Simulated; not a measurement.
Theory: DFT PBE, scalar-relativistic, plane waves, PAW. Cutoff 420 eV, Γ-centred meshes of about 0.25 Å⁻¹ or finer for metals and 0.3 Å⁻¹ for insulators (2π included), Gaussian smearing. No spin polarisation.

Temperature and zero-point effects are left out.

Two forms of Bi₂Pb₃ were relaxed alike.

A.

```
CELL_PARAMETERS angstrom
5.03963 0.00000 0.00000
0.00000 5.03963 0.00000
0.00000 0.00000 7.75887
ATOMIC_POSITIONS crystal
Bi 0.50000 0.50000 0.22098
Bi 0.00000 0.00000 0.66158
Pb 0.50000 0.00000 0.95977
Pb 0.00000 0.50000 0.95977
Pb 0.50000 0.50000 0.62246
```

B.

```
CELL_PARAMETERS angstrom
4.70848 0.00000 0.00000
0.00000 4.80476 0.00000
0.00000 0.00000 8.02715
ATOMIC_POSITIONS crystal
Bi 0.00000 0.00000 0.69582
Bi 0.00000 0.00000 0.30418
Pb 0.50000 0.50000 0.29524
Pb 0.50000 0.50000 0.70476
Pb 0.50000 0.00000 0.00000
```

Question: Which is lower in energy, and by how much?

Answer: B is lower, by 23 meV/atom. A has space group P4mm (No. 99), 39.4 Å³/atom and no gap on its mesh; B has space group Pmmm (No. 47), 36.3 Å³/atom and no gap. Counting all near atoms (those within 1.25 times the shortest distance at each site; a plus sign parts nearer from farther groups; a slash parts the counts of unlike sites), A has Bi 5/8, Pb 1+8/10 and B has Bi 7, Pb 7/8. The denser one is the lower, and pressure would at first widen the difference. Even the lower one lies +0.10 eV/atom against the reference forms of the elements (uncorrected), so neither is stable at this level. In A, Bi on its first site is surrounded by 5 Pb at 3.11–3.23 Å; Bi on its second site is surrounded by 8 Pb at 3.42–3.58 Å; Pb on a site of symmetry 2mm is surrounded by 4 Bi at 3.23–3.42 Å and 6 Pb at 3.56–3.63 Å; 1 more site not described. In B, Bi has 1 Bi at 3.14 Å and 6 Pb at 3.36–3.39 Å; around Pb on a site of symmetry mm2 lie 3 Pb at 3.29–3.37 Å and 4 Bi at 3.36 Å; around Pb on a site of symmetry mmm lie 4 Pb at 3.37 Å and 4 Bi at 3.39 Å. Both come from trial cells of a structure search, whose lowest cell (P-1, 35.8 Å³/atom) lies 35 meV/atom below the lower of the two.

The k mesh leaves some 4 meV/atom of noise in the energy of each metallic cell. These runs have no spin–orbit coupling, which can matter for Bi and Pb. With atoms moved at random, B (by 35 meV/atom) fell into a lower structure. A had no clear such test and can be a saddle point. Some candidate types were left out of the draw beforehand, so a known form may be missing.

Wall-clock times, where recorded: PBE cell relaxation (3 runs, 5 atoms), 92 s to 4.4 min each on one thread; PBE phonon run, 7.7 min on 3 threads. They ran on Intel Xeon Platinum 8375C (Ice Lake). Launch command of the longest: `dft run input.yaml --threads 3 --pin off --max-ram 7680MiB --backend cpu --events-out ev --progress --plain --runs-dir out`. This isn't a like-for-like benchmark. The hosts were shared, and the program was a development build.
